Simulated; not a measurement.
Sc₃Cu₂: competing structures

Level of theory: DFT PBE, scalar-relativistic, plane waves, PAW. Settings: cutoff 420 eV, Γ-centred meshes spaced at most about 0.3 Å⁻¹, and about 0.25 Å⁻¹ or finer for metals (2π included), Gaussian smearing. No spin polarisation.

Energies over the elements count from the elements' standard structures at the same level, with no fitted energy shifts.

All energies are static (0 K, no zero-point motion). The comparison covers the computed candidates alone.

Invented guesses were relaxed alike, and ends that match in structure were merged. ΔE counts from the first row. Coordination counts all near atoms (those within 1.25 times the shortest distance at each site; a plus sign parts nearer from farther groups; a slash parts the counts of unlike sites). The ends were matched against large subsets of the Crystallography Open Database and the Materials Project, so a missing match doesn't prove that a structure is unreported.

```tsv
#	reached from	type and space group	atoms	Å³/atom	coordination	ΔE (meV/atom)	gap on mesh (eV)	in databases
1	Al3Pd2 type (P-3m1)	P-3m1 (No. 164)	5	19.9	Sc 11/6+6, Cu 11	0	0.00	no match
2	In2Te3 type (R-3m)	R-3m (No. 166)	5	20.3	Sc 3+9/6+6, Cu 6+6	153	0.00	no match
3	random cell	Pm-3m (No. 221)	5	23.6	Sc 2, Cu 6/12+8	482	0.00	no match
```

The lowest: Space group P-3m1 (No. 164), trigonal, a = 4.533 Å, c = 5.591 Å. Sc on a site of symmetry -3m is surrounded by 6 Cu at 2.74 Å and 6 Sc at 3.24 Å; Sc on a site of symmetry 3m is surrounded by 5 Cu at 2.71–2.88 Å and 6 Sc at 3.16–3.24 Å; Cu is surrounded by 8 Sc at 2.71–2.88 Å and 3 Cu at 3.07 Å. Its energy over the elements is −0.10 eV/atom. A negative formation energy is needed for stability but isn't enough: competing phases decide. An observed structure of this formula, if there is one, may be missing.

```yaml
crystal:
  lattice:
    - [4.53274, 0.00000, 0.00000]
    - [-2.26637, 3.92547, 0.00000]
    - [0.00000, 0.00000, 5.59134]
  atoms:
    - { symbol: Sc, position: [0.00000, 0.00000, 0.00000] }
    - { symbol: Sc, position: [0.33333, 0.66667, 0.65770] }
    - { symbol: Sc, position: [0.66667, 0.33333, 0.34230] }
    - { symbol: Cu, position: [0.33333, 0.66667, 0.14327] }
    - { symbol: Cu, position: [0.66667, 0.33333, 0.85673] }
```

The second: Space group R-3m (No. 166), trigonal, a = 3.339 Å, c = 31.571 Å. Around Sc on a site of symmetry 3m lie 3 Cu at 2.73 Å and 9 Sc at 3.34–3.36 Å; Sc on a site of symmetry -3m has 6 Cu at 2.74 Å and 6 Sc at 3.34 Å; around Cu lie 6 Sc at 2.73–2.74 Å and 6 Cu at 3.34 Å. Counting all near atoms, the first has Sc 11/6+6, Cu 11 and the second has Sc 3+9/6+6, Cu 6+6. Cells relaxed within their symmetry can be saddle points.

```
Sc Cu
1.0
     1.66945    0.96386   10.52380
    -1.66945    0.96386   10.52380
     0.00000   -1.92772   10.52380
Sc Cu
3 2
Direct
  0.21032 0.21032 0.21032
  0.78968 0.78968 0.78968
  0.00000 0.00000 0.00000
  0.60505 0.60505 0.60505
  0.39495 0.39495 0.39495
```

Some structure types and database cells were kept out of the candidates from the start, so a known form may be missing.
